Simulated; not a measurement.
Level of theory: DFT PBE, scalar-relativistic, plane waves, PAW. Several structures of InBi3O were relaxed, and the powder pattern of one of them was computed from 10° to 70° in 2θ (λ = 1.5406 Å; lines under 1 % are left out).

Cu Kα1 powder pattern (kinematic, no thermal factors).
```json
{"2θ (°)": "17.51", "relative intensity": "6"}
{"2θ (°)": "24.87", "relative intensity": "2"}
{"2θ (°)": "30.58", "relative intensity": "100"}
{"2θ (°)": "35.45", "relative intensity": "56"}
{"2θ (°)": "39.80", "relative intensity": "3"}
{"2θ (°)": "43.79", "relative intensity": "1"}
{"2θ (°)": "51.01", "relative intensity": "40"}
{"2θ (°)": "54.35", "relative intensity": "2"}
{"2θ (°)": "60.65", "relative intensity": "45"}
{"2θ (°)": "63.66", "relative intensity": "14"}
```

Question: Which structure gives it?
A.

```cif
data_structure
_symmetry_space_group_name_H-M 'I4mm'
_symmetry_Int_Tables_number 107
_cell_length_a 6.3294
_cell_length_b 6.3294
_cell_length_c 7.3637
_cell_angle_alpha 90.000
_cell_angle_beta 90.000
_cell_angle_gamma 90.000
_cell_volume 295.00
loop_
_atom_site_label
_atom_site_type_symbol
_atom_site_symmetry_multiplicity
_atom_site_Wyckoff_symbol
_atom_site_fract_x
_atom_site_fract_y
_atom_site_fract_z
_atom_site_occupancy
In1 In 2 a 0.00000 0.00000 0.50085 1
Bi1 Bi 4 b 0.50000 0.00000 0.46164 1
Bi2 Bi 2 a 0.00000 0.00000 0.05705 1
O1 O 2 a 0.00000 0.00000 0.77538 1
```

B.

```cif
data_structure
_symmetry_space_group_name_H-M 'P4/nmm:1'
_symmetry_Int_Tables_number 129
_cell_length_a 3.9207
_cell_length_b 3.9207
_cell_length_c 16.5973
_cell_angle_alpha 90.000
_cell_angle_beta 90.000
_cell_angle_gamma 90.000
_cell_volume 255.13
loop_
_atom_site_label
_atom_site_type_symbol
_atom_site_symmetry_multiplicity
_atom_site_Wyckoff_symbol
_atom_site_fract_x
_atom_site_fract_y
_atom_site_fract_z
_atom_site_occupancy
In1 In 2 c 0.50000 0.00000 0.93686 1
Bi1 Bi 2 c 0.50000 0.00000 0.68625 1
Bi2 Bi 2 c 0.00000 0.50000 0.56012 1
Bi3 Bi 2 c 0.00000 0.50000 0.80030 1
O1 O 2 a 0.50000 0.50000 0.00000 1
```

C.

```cif
data_structure
_symmetry_space_group_name_H-M 'Pm-3m'
_symmetry_Int_Tables_number 221
_cell_length_a 5.0598
_cell_length_b 5.0598
_cell_length_c 5.0598
_cell_angle_alpha 90.000
_cell_angle_beta 90.000
_cell_angle_gamma 90.000
_cell_volume 129.54
loop_
_atom_site_label
_atom_site_type_symbol
_atom_site_symmetry_multiplicity
_atom_site_Wyckoff_symbol
_atom_site_fract_x
_atom_site_fract_y
_atom_site_fract_z
_atom_site_occupancy
In1 In 1 a 0.00000 0.00000 0.00000 1
Bi1 Bi 3 c 0.00000 0.50000 0.50000 1
O1 O 1 b 0.50000 0.50000 0.50000 1
```

Answer: C. Its strongest line, at 2θ = 30.58°, has d = λ/(2 sin θ) = 2.921 Å and is the (1 1 1) reflection of the conventional Pm-3m cell with a = 5.060 Å. The others have their strongest lines at 28.2° (A); 31.4° (B).

The cells needn't be stable.
